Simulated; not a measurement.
**ScAu: reading a single point**

```xyz
4
Lattice="3.2891 0.0214 -3.2469 0.0293 3.3261 0.0079 3.3283 0.0372 3.2861" Properties=species:S:1:pos:R:3 pbc="T T T"
Sc    1.6052    1.5162    1.5369
Sc    1.6467    1.6788   -1.4119
Au    3.2310    3.2329    3.1110
Au    3.5585    3.3466    0.0021
```

Level: r2SCAN, no spin polarisation; 500 eV; 4×5×4 Γ-centred mesh; cold occupations (width 0.0276 eV); the program, fixed geometry.

- Forces: The largest is on Sc2: 1.63 eV/Å, components (0.65, -0.39, -1.45). It makes 145° with the line to a nearest neighbour, Au3 at 2.62 Å, pointing away from it.
- Stress: The pressure is 11.4 GPa (compression positive), so with the atoms held at these fractions the cell would first expand; the forces are large, so a full relaxation may end otherwise. The principal stresses 8.9, 12.2, 13.0 GPa differ, so its shape would change too.
- Contacts: Sc–Au at 2.62 Å: least valence density 0.35 e/Å³ and ELF 0.19 there. Sc–Sc at 2.95 Å: least valence density 0.10 e/Å³ and ELF 0.04 there. Au–Au at 2.97 Å: least valence density 0.29 e/Å³ and ELF 0.27 there. Both are smooth PAW fields, read partly inside the augmentation spheres.
- Electronic structure: It is a metal, with about 2.4 states/eV a cell as the mean within 0.25 eV of the Fermi level.

Origin: a strained cell with displaced atoms, so it need not be a known compound. Caveats: the k mesh is coarse if the cell is a metal; atoms or cell far from equilibrium.

Run time, from a saved density: 58 s on 2 threads of Arm Neoverse N1, on a shared host, peak memory 0.48 GiB. The time holds forces, stress, Bader, DOS, ELF.
